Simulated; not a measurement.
# Structure relaxation of Ag₂Pb

Computed with an electronic-structure code, DFT PBE, scalar-relativistic, plane waves, PAW. Cutoff 420 eV, Γ-centred k mesh, Gaussian smearing, no spin polarisation in the final step.

This is the end of a relaxation of cell and atoms.

```xyz
3
Lattice="3.9783 0.0000 0.0000 0.0000 3.9783 0.0000 0.0000 0.0000 4.7359" Properties=species:S:1:pos:R:3 pbc="T T T"
Ag    0.0000    1.9891    2.3679
Ag    1.9891    0.0000    2.3679
Pb    0.0000    0.0000    0.0000
```

The zero of energy is the elements' standard structures at the same level; no fitted shifts are applied.

(1) What space group does it have?

(2) What is its formation energy per atom?

(3) Is it a metal?

## Answers

(1) P4/mmm (No. 123). Conventional cell: a = 3.978 Å, c = 4.736 Å. Ag has 4 Ag at 2.81 Å and 4 Pb at 3.09 Å; Pb is coordinated by 8 Ag at 3.09 Å.

(2) 0.20 eV/atom.

(3) Yes, bands cross the Fermi level on the 10×10×14 mesh.

The final run used a 10×10×14 mesh on its 3-atom cell and 0.10 eV smearing. The k mesh leaves about 4 meV/atom of noise in metals. Spin–orbit coupling is left out. The cell came from a trial start, so Ag₂Pb may not exist in this structure.

Cost: 3 runs of about 3.2 core-minutes in all, on Intel Xeon 6975P-C (Granite Rapids) (shared hosts).